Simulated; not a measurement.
This input for zincblende-structured LuP was spoiled on purpose:

```yaml
crystal:
  lattice:
    - [0.0, 3.0803980301, 3.0803980301]
    - [3.0803980301, 0.0, 3.0803980301]
    - [3.0803980301, 3.0803980301, 0.0]
  ATOMS:
    - { symbol: Lu, position: [0.0, 0.0, 0.0] }
    - { symbol: P, position: [0.25, 0.25, 0.25] }
basis:
  ecutwfc: 420
  ecutrho_ratio: 4
kpoints:
  mp_grid: { grid: [10, 10, 10] }
hamiltonian:
  xc: pbe
scf:
  occupations: { method: gaussian, width: 0.05 }
  max_iter: 60
output:
  forces: true
  stress: true
```

Launched as:
```sh
dft run input.yaml --threads 2 --pin off --max-ram 2662MiB --backend cpu --events-out ev --progress --plain --runs-dir out
```

Task: What is wrong with it?

Result: A misspelt key. Against the sound input: crystal.atoms: "atoms" → "ATOMS" (the cap on iterations is only a precaution).

What the program printed:

```
Error: YAML parse error: error: line 6 column 3: unknown field `ATOMS`, expected one of checkpoint, saddle_side, structure_sha256, lattice, periodic, space_group, setting, atoms, reduce_to_primitive, conventional_axes, supercell, defects, symmetry, host
```

The input was refused before any iteration. Cost: 0.02 s on 2 threads of Arm Neoverse V1, with other jobs on the host, peak memory 0.019 GiB. The run before the change (PBE, 420 eV, 10×10×10 mesh) gave:

```tsv
run	P (GPa)	gap on the mesh (eV)	cell moment (μB)	largest force component (eV/Å)
sound	0.0	1.69	–	0.000
```

This is a trial structure: such lanthanide and actinide compounds mostly take the rock-salt structure.

Of that run: Semilocal functionals underestimate band gaps, commonly by a third or more.
